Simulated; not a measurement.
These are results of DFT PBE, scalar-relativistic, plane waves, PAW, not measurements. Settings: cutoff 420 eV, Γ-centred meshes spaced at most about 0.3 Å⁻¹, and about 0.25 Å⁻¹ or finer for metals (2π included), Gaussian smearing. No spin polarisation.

All energies are static (0 K, no zero-point motion).

Two relaxed structures of LiP2:

A.

```
Li P
1.0
     4.74684    0.00000    0.00000
    -2.37342    4.11088    0.00000
     0.00000    0.00000    7.84153
Li P
3 6
Direct
  0.00000 0.00000 0.00000
  0.00000 0.00000 0.33333
  0.00000 0.00000 0.66667
  0.50000 0.50000 0.80638
  0.50000 0.00000 0.13972
  0.00000 0.50000 0.47305
  0.50000 0.50000 0.52695
  0.00000 0.50000 0.19362
  0.50000 0.00000 0.86028
```

B.

```
Li P
1.0
     6.40977    0.00000    0.00000
     0.00000    6.40977    0.00000
     0.00000    0.00000    2.51452
Li P
2 4
Direct
  0.50000 0.50000 0.00000
  0.00000 0.00000 0.00000
  0.88143 0.61857 0.00000
  0.11857 0.38143 0.00000
  0.61857 0.11857 0.00000
  0.38143 0.88143 0.00000
```

Question: Which would you expect to be lower, and how large is the difference?

Answer: A is lower, by 97 meV/atom. A has space group P6_422 (No. 181), 17.0 Å³/atom and no gap on its mesh; B has space group P4/mbm (No. 127), 17.2 Å³/atom and no gap. Counting P atoms around Li (those within 1.25 times the shortest such distance or 1.15 times the sum of covalent radii, 1.27 where that leaves under three), A has Li 8 and B has Li 4. A holds P–P bonds in all directions (shortest 2.19 Å); B holds P–P pairs (shortest 2.15 Å). In A, Li is surrounded by 2 Li at 2.61 Å, 4 P at 2.61 Å and 4 P at 2.82 Å; around P lie 1 P at 2.19 Å, 2 P at 2.41 Å, 2 Li at 2.61 Å and 2 Li at 2.82 Å. In B, Li has 2 Li at 2.51 Å and 4 P at 2.56 Å; P is surrounded by 1 P at 2.15 Å, 2 P at 2.51 Å and 2 Li at 2.56 Å. Both come from invented guesses. The lowest form computed isn't among them: it has space group Pmmn (No. 59), 17.6 Å³/atom and lies 119 meV/atom below the best shown.

In P6_422 an odd number of electrons in the primitive cell allows no gap without spin; a larger cell or a magnetic state could open one. Cells relaxed within their symmetry can be saddle points. Some structure types and database cells were kept out of the candidates from the start, so a known form may be missing.
